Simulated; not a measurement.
Method: DFT PBE, scalar-relativistic, plane waves, PAW. Settings: cutoff 420 eV, Γ-centred meshes spaced at most about 0.3 Å⁻¹ (2π included), Gaussian smearing. No spin polarisation.

All energies are static (0 K, no zero-point motion).

Compare these two cells of BeZn2O3, each relaxed at this level.

A. Space group Cmc2_1 (No. 36), orthorhombic, a = 9.286 Å, b = 5.353 Å, c = 4.924 Å. Be is surrounded by 4 O at 1.67–1.69 Å; around Zn lie 4 O at 2.00–2.01 Å; O on a site of symmetry 1 is surrounded by 1 Be at 1.67 Å and 3 Zn at 2.00–2.01 Å; O on a site of symmetry m has 2 Be at 1.67–1.69 Å and 2 Zn at 2.00 Å.

B. Space group P3m1 (No. 156), trigonal, a = 3.068 Å, c = 7.713 Å. Around Be lie 1 O at 1.59 Å and 3 O at 1.84 Å; Zn on its first site has 4 O at 1.97 Å; Zn on its second site is surrounded by 4 O at 1.95–1.96 Å; O on its first site has 3 Be at 1.84 Å and 1 Zn at 1.97 Å; O on its second site is surrounded by 1 Be at 1.59 Å and 3 Zn at 1.96 Å; 1 more site not described.

Problem. Which form is favoured at zero pressure, and by what margin per atom?

Solution. A is lower, by 121 meV/atom. A has Be and Zn ordered on wurtzite sites, space group Cmc2_1 (No. 36), 10.2 Å³/atom and a gap of 2.07 eV on its mesh; B has Be and Zn ordered on zinc blende sites, space group P3m1 (No. 156), 10.5 Å³/atom and a gap of 1.50 eV. Counting O atoms around Be and Zn (those within 1.25 times the shortest such distance or 1.15 times the sum of covalent radii; a plus sign parts nearer from farther groups), A has Be 4, Zn 4 and B has Be 1+3, Zn 4. Both come from invented guesses.

Kohn–Sham gaps at this level usually fall short of measured ones. Cells relaxed within their symmetry can be saddle points.
